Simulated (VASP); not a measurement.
# B (Pm-3m) in VASP: electric field gradients with PBE

Aim: the electric field gradients of B with PBE.

All numbers are computed with VASP 6.6.1; they aren't measurements. Logs are shortened: lines on timing, memory, paths and dates and some standing lists are left out, and cuts for length are marked.

## Step 1: The undisturbed crystal

It takes space group Pm-3m (No. 221, cubic). Conventional cell: a = 1.886 Å, b = 1.886 Å, c = 1.886 Å, α = 90.00°, β = 90.00°, γ = 90.00°. B (site symmetry m-3m) is surrounded by 6 B at 1.89 Å.

This isn't the form of B at room conditions, which is rhombohedral.

## Step 2: Electric field gradients, PBE (z stretched by +1.5 % at fixed volume, PAW files)

INCAR

```
PREC = Accurate
ENCUT = 520
EDIFF = 1E-8
ISMEAR = -1
SIGMA = 0.05
LREAL = F
LASPH = T
NELM = 100
ALGO = Normal
ISIF = 2
LWAVE = F
LCHARG = F
GGA = PE
LEFG = T
NBANDS = 8
```

KPOINTS

```
Automatic mesh
0
Gamma
  18 18 18
```

POSCAR

```
B
1.0
    1.8715239965      0.0000000000      0.0000000000
    0.0000000000      1.8715239965      0.0000000000
    0.0000000000      0.0000000000      1.9137908036
B
1
Direct
    0.0000000000      0.0000000000      0.0000000000
```

Potentials or basis: VASP PAW PBE potentials, release 64 (B).

Command:

```console
$ cat potpaw_PBE.64/B/POTCAR > POTCAR
$ mpirun -np 1 vasp_std > vasp.out
```

OUTCAR:

```text
PREC = Accurate
   ENCUT = 520
   EDIFF = 1E-8
   ISMEAR = -1
   LREAL = F
   LASPH = T
   NELM = 100
   ISIF = 2
   GGA = PE

 ion  position               nearest neighbor table
   1  0.000  0.000  0.000-

  LATTYP: Found a simple tetragonal cell.
 ALAT       =     1.8715239965
 C/A-ratio  =     1.0225841652

  Lattice vectors:

 A1 = (   1.8715239965,   0.0000000000,   0.0000000000)
 A2 = (   0.0000000000,   1.8715239965,   0.0000000000)
 A3 = (   0.0000000000,   0.0000000000,   1.9137908036)

Analysis of symmetry for initial positions (statically):
=====================================================================
 Subroutine PRICEL returns:
 Original cell was already a primitive cell.

 Routine SETGRP: Setting up the symmetry group for a
 simple tetragonal supercell.

 Subroutine GETGRP returns: Found 16 space group operations
 (whereof 16 operations were pure point group operations)
 out of a pool of 16 trial point group operations.

The static configuration has the point symmetry D_4h.

Analysis of symmetry for dynamics (positions and initial velocities):
=====================================================================
 Subroutine PRICEL returns:
 Original cell was already a primitive cell.

 Routine SETGRP: Setting up the symmetry group for a
 simple tetragonal supercell.

 Subroutine GETGRP returns: Found 16 space group operations
 (whereof 16 operations were pure point group operations)
 out of a pool of 16 trial point group operations.

The dynamic configuration has the point symmetry D_4h.

 Subroutine INISYM returns: Found 16 space group operations
 (whereof 16 operations are pure point group operations),
 and found     1 'primitive' translations

----------------------------------------------------------------------------------------

                                     Primitive cell

  volume of cell :       6.7032

  direct lattice vectors                    reciprocal lattice vectors
     1.871523996  0.000000000  0.000000000     0.534323900  0.000000000  0.000000000
     0.000000000  1.871523996  0.000000000     0.000000000  0.534323900  0.000000000
     0.000000000  0.000000000  1.913790804     0.000000000  0.000000000  0.522523150

[... 120 lines left out ...]

 Free energy of the ion-electron system (eV)
  ---------------------------------------------------
  ext. energy  EPLUGINS =         0.00000000
  ---------------------------------------------------
  free energy    TOTEN  =        -5.60501595 eV

  energy without entropy =       -5.60199520  energy(sigma->0) =       -5.60350558

 E-fermi :   7.0401     XC(G=0): -12.3775

 val. band max:        7.0308912205   @ k =   0.4444   0.3889   0.3889
 cond. band min:       7.0444868540   @ k =   0.4444   0.4444   0.2222
 fundamental gap:      0.0135956335
 Fermi energy:         7.0400962544

 k-point     1 :       0.0000    0.0000    0.0000
  band No.  band energies     occupation
      1      -8.7574      2.00000
      2      19.7515      0.00000
      3      21.0634      0.00000
      4      21.0634      0.00000
      5      30.4967      0.00000
      6      31.5488      0.00000
      7      40.2057      0.00000
      8      59.7771      0.00000
[... 243 lines left out ...]
 k-point    24 :       0.3333    0.1111    0.0000
  band No.  band energies     occupation
      1      -4.5402      2.00000
      2       6.9211      1.83061
      3      21.1063      0.00000
      4      22.8615      0.00000
      5      35.0964      0.00000
      6      37.5087      0.00000
      7      45.7799      0.00000
      8      46.2400      0.00000

 [... further k-points ...]

------------------------ aborting loop because EDIFF is reached ----------------------------------------

  FORCE on cell =-STRESS in cart. coord.  units (eV):
  Direction    XX          YY          ZZ          XY          YZ          ZX
  --------------------------------------------------------------------------------------
  -------------------------------------------------------------------------------------
  Total        0.0731675      0.0731675     -0.1209426      0.0000000      0.0000000      0.0000000
  in kB       17.4881329     17.4881329    -28.9071033      0.0000000      0.0000000      0.0000000
  external PRESSURE =       2.0230542 kB  Pullay stress =       0.0000000 kB

 VOLUME and BASIS-vectors are now :
 -----------------------------------------------------------------------------
  energy-cutoff  :      520.00
  volume of cell :        6.70
      direct lattice vectors                 reciprocal lattice vectors
     1.871523996  0.000000000  0.000000000     0.534323900  0.000000000  0.000000000
     0.000000000  1.871523996  0.000000000     0.000000000  0.534323900  0.000000000
     0.000000000  0.000000000  1.913790804     0.000000000  0.000000000  0.522523150

 POSITION                                       TOTAL-FORCE (eV/Angst)
 -----------------------------------------------------------------------------------
      0.00000      0.00000      0.00000         0.000000      0.000000      0.000000
 -----------------------------------------------------------------------------------
    total drift:                                0.000000     -0.000000      0.000000

  FREE ENERGIE OF THE ION-ELECTRON SYSTEM (eV)
  ---------------------------------------------------
  free  energy   TOTEN  =        -5.6050159550 eV

  energy  without entropy=       -5.6019952003  energy(sigma->0) =       -5.60350558

 Electric field gradients (V/A^2)
---------------------------------------------------------------------
 ion       V_xx      V_yy      V_zz      V_xy      V_xz      V_yz
---------------------------------------------------------------------
   1      -0.731    -0.731     1.461    -0.000    -0.000     0.000
---------------------------------------------------------------------

 Electric field gradients after diagonalization (V/A^2)
 (convention: |V_zz| > |V_xx| > |V_yy|)
----------------------------------------------------------------------
 ion       V_xx      V_yy      V_zz     asymmetry (V_yy - V_xx)/ V_zz
----------------------------------------------------------------------
   1      -0.731    -0.731     1.461       0.000
----------------------------------------------------------------------

           NMR quadrupolar parameters

 Cq : quadrupolar parameter    Cq=e*Q*V_zz/h
 eta: asymmetry parameters     (V_yy - V_xx)/ V_zz
 Q  : nuclear electric quadrupole moment in mb (millibarn)
----------------------------------------------------------------------
 ion       Cq(MHz)       eta       Q (mb)
----------------------------------------------------------------------
   1       0.004       0.000       1.000
----------------------------------------------------------------------
```

stdout:

```text
POSCAR found type information on POSCAR B
 POSCAR found :  1 types and       1 ions
 scaLAPACK will be used
 LDA part: xc-table for (Slater+PW92), standard interpolation
 POSCAR, INCAR and KPOINTS ok, starting setup
 FFT: planning ... GRIDC
 FFT: planning ... GRID_SOFT
 FFT: planning ... GRID
 WAVECAR not read
 entering main loop
ion   1
```

It used 5.8 s of CPU time on 1 thread of Intel(R) Xeon(R) Platinum 8559C (Emerald Rapids) (shared host), which was overloaded at the time.

Results:

| Property | Result |
| --- | --- |
| Free energy | -5.6050 eV |
| Pressure | 0.2 GPa |
| Band gap on the k mesh | none (metal or under the smearing width) |

Electric field gradients, principal values (V/Å²):
| atom | Vxx | Vyy | Vzz |
| --- | --- | --- | --- |
| 1 B | -0.731 | -0.731 | 1.461 |
